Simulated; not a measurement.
The calculation used an electronic-structure code, DFT PBE, scalar-relativistic, plane waves, PAW, and for the lanthanide a 4f-in-core norm-conserving potential. All cells share a 690 eV cutoff and Γ-centred k meshes spaced about 0.3 Å⁻¹ or finer (0.25 for metals, 2π included). No spin polarisation.

These are static total energies at zero pressure.

Compare these two cells of Ho₃Ge₂F, each relaxed at this level.

1.

```yaml
crystal:
  lattice:
    - [4.16933, 0.00000, 0.00000]
    - [-2.08467, 3.61075, 0.00000]
    - [0.00000, 0.00000, 8.90882]
  atoms:
    - { symbol: Ho, position: [0.66667, 0.33333, 0.15085] }
    - { symbol: Ho, position: [0.33333, 0.66667, 0.84915] }
    - { symbol: Ho, position: [0.00000, 0.00000, 0.50000] }
    - { symbol: Ge, position: [0.66667, 0.33333, 0.68932] }
    - { symbol: Ge, position: [0.33333, 0.66667, 0.31068] }
    - { symbol: F, position: [0.00000, 0.00000, 0.00000] }
```

2.

```yaml
crystal:
  lattice:
    - [3.95460, 0.00000, 0.00000]
    - [0.00000, 3.95460, 0.00000]
    - [0.00000, 0.00000, 8.74695]
  atoms:
    - { symbol: Ho, position: [0.00000, 0.00000, 0.63200] }
    - { symbol: Ho, position: [0.00000, 0.00000, 0.28280] }
    - { symbol: Ho, position: [0.50000, 0.50000, 0.94068] }
    - { symbol: Ge, position: [0.00000, 0.00000, 0.95159] }
    - { symbol: Ge, position: [0.50000, 0.50000, 0.50742] }
    - { symbol: F, position: [0.50000, 0.50000, 0.18552] }
```

Problem. Which would you expect to be lower, and how large is the difference?

Solution. Cell 1 is lower, by 136 meV/atom. Cell 1 has space group P-3m1 (No. 164), 22.4 Å³/atom and no gap on its mesh; cell 2 has space group P4mm (No. 99), 22.8 Å³/atom and no gap. Counting Ge or Ho atoms around F (for each partner element, those within 1.25 times its shortest distance or 1.15 times the sum of covalent radii, where it is the nearest in units of that sum or under 1.3), cell 1 has F 6 and cell 2 has F 1. Both come from trial cells of a structure search, whose lowest cell (R-3m, 27.7 Å³/atom) lies 103 meV/atom below the lower of the two.

The zero gap of P4mm may come from the functional, which often closes small gaps, or the cell may be a true semimetal. Cells relaxed within their symmetry can be saddle points. Some types were kept out of the candidates beforehand, so the set may lack a known form.

The lanthanide is trivalent by construction, without f bands, f moments or other valences.

Cost: 3 of the runs behind this (PBE cell relaxation; inputs of 6 atoms) needed 5.7 to 17 min of wall time each, on one thread of Arm Neoverse V2. Launch command: `dft run input.yaml --threads 1 --pin off --max-ram 2816MiB --backend cpu --events-out ev --progress --plain --runs-dir out`. The hosts were shared with other jobs. The program was a development build.
